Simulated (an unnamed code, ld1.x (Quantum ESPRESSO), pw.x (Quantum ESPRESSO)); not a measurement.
# Equation-of-state test of one TM potential (Ca (Z = 20))

ld1.x (Quantum ESPRESSO) 7.5 input, shortened:

```
&input
   title='Ca', zed=20., rel=1, dft='PBE', iswitch=3,
   config='[Ar] 3d0 4s2 4p0'
 /
 &inputp
   pseudotype=2, tm=.true., lloc=0,
   nlcc=.true., rcore=1.90
 /
3
4P  2  1   0.00   0.00  3.10  3.10  0.0
3D  3  2   0.00   0.00  3.25  3.25  0.0
4S  1  0   2.00   0.00  2.35  2.35  0.0
 &test
   configts(1)='3d0 4s2 4p0'
 /
```

Crystal test: diamond Ca in pw.x 7.5, no spin, 8³ k-points, Fermi–Dirac smearing 0.01 Ry, cutoffs 50/200 Ry. The lattice is a test structure that the element need not adopt, and mesh and smearing are coarse.

pw.x input:

```
&control
  calculation='scf', prefix='x', pseudo_dir='./', outdir='./tmp', tstress=.true., disk_io='none'
/
&system
  ibrav=0, nat=2, ntyp=1, ecutwfc=50, ecutrho=200, nbnd=9,
  occupations='smearing', smearing='fd', degauss=0.01
/
&electrons
  conv_thr=1e-09, mixing_beta=0.4, electron_maxstep=70
/
ATOMIC_SPECIES
Ca 1.0 Ca.UPF
CELL_PARAMETERS angstrom
  0.00000000 4.29852121 4.29852121
  4.29852121 0.00000000 4.29852121
  4.29852121 4.29852121 0.00000000
ATOMIC_POSITIONS crystal
Ca 0.0000 0.0000 0.0000
Ca 0.2500 0.2500 0.2500
K_POINTS automatic
8 8 8 0 0 0
```

```bash
pw.x < Ca.scf.in > Ca.scf.out
```

**Question.** How does the run end?

**Answer.** It converges; the pressure is -0.01 GPa against -0.00 GPa from all-electron LAPW.  The log shows:

```
     Exchange-correlation= PBE
     number of k points=    29  Fermi-Dirac smearing, width (Ry)=  0.0100
     iteration #  1     ecut=    50.00 Ry     beta= 0.40
     total energy              =      -9.03646588 Ry
     estimated scf accuracy    <       0.00274545 Ry
     iteration #  2     ecut=    50.00 Ry     beta= 0.40
     total energy              =      -9.03711650 Ry
     estimated scf accuracy    <       0.00079887 Ry
     iteration #  3     ecut=    50.00 Ry     beta= 0.40
     total energy              =      -9.03777367 Ry
     estimated scf accuracy    <       0.00013930 Ry
     iteration #  4     ecut=    50.00 Ry     beta= 0.40
     c_bands:  2 eigenvalues not converged
     total energy              =      -9.03787106 Ry
     estimated scf accuracy    <       0.00123677 Ry
     [... 9 iterations left out ...]
     iteration # 14     ecut=    50.00 Ry     beta= 0.40
     total energy              =      -9.03793974 Ry
     estimated scf accuracy    <       0.00000001 Ry
     iteration # 15     ecut=    50.00 Ry     beta= 0.40
     total energy              =      -9.03793975 Ry
     estimated scf accuracy    <       0.00000001 Ry
     iteration # 16     ecut=    50.00 Ry     beta= 0.40
     total energy              =      -9.03793975 Ry
     estimated scf accuracy    <       0.00000001 Ry
     iteration # 17     ecut=    50.00 Ry     beta= 0.40
     the Fermi energy is    -0.0187 ev
!    total energy              =      -9.03793975 Ry
     estimated scf accuracy    <          4.2E-10 Ry
     smearing contrib. (-TS)   =      -0.01504799 Ry
     The total energy is F=E-TS. E is the sum of the following terms:
     one-electron contribution =       1.34468589 Ry
     hartree contribution      =       0.09253611 Ry
     xc contribution           =      -7.80750775 Ry
     ewald contribution        =      -2.65260601 Ry
     convergence has been achieved in  17 iterations
          total   stress  (Ry/bohr**3)                   (kbar)     P=       -0.11
     Message from routine punch:
     Nothing written, as per user request (disk_io='none')
```

One of the runs behind this took 1.2 s (wall time) on one thread of Arm Neoverse V1. The host was shared with other jobs.
